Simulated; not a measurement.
## Two states of NiF2

```
Ni F
1.0
     4.72272    0.00000    0.00000
     0.00000    4.72272    0.00000
     0.00000    0.00000    3.22948
Ni F
2 4
Direct
  0.00000 0.00000 0.00000
  0.50000 0.50000 0.50000
  0.31000 0.31000 0.00000
  0.19000 0.81000 0.50000
  0.69000 0.69000 0.00000
  0.81000 0.19000 0.50000
```

Method: r2SCAN; PAW, plane waves to 500 eV, 4×4×6 (shifted by 0, 0, 0.5 steps) mesh, fermi-dirac occupations (width 0.1 eV), atoms fixed.

State A: Ni1 up, Ni2 down (collinear spin). State B: Ni1 up, Ni2 up (collinear spin).

Q: Which state is lower, and how do they differ?

A: State A is lower by 6.9 meV an atom at zero smearing.

```tsv
state	free energy (meV/atom)	largest moment in a small sphere (μB)	net moment (μB/cell)	gap on mesh (eV)	pressure (GPa)	largest force (eV/Å)
A	0.0	1.73	0.00	3.04	-9.0	0.24
B	6.9	1.75	4.00	2.57	-8.8	0.22
```

Origin: a known structure type with other elements, at an estimated volume, so it need not be a known compound. Caveats: gaps of Fe, Co and Ni magnets come out low on these datasets; an odd or shifted mesh can miss the band edges, so this level's true gap may be smaller.

Of two timed runs behind this (inputs of 6 atoms), the shorter took 38 s of wall time and the longer 48 s, on one thread (processor not recorded). The program was a development build.
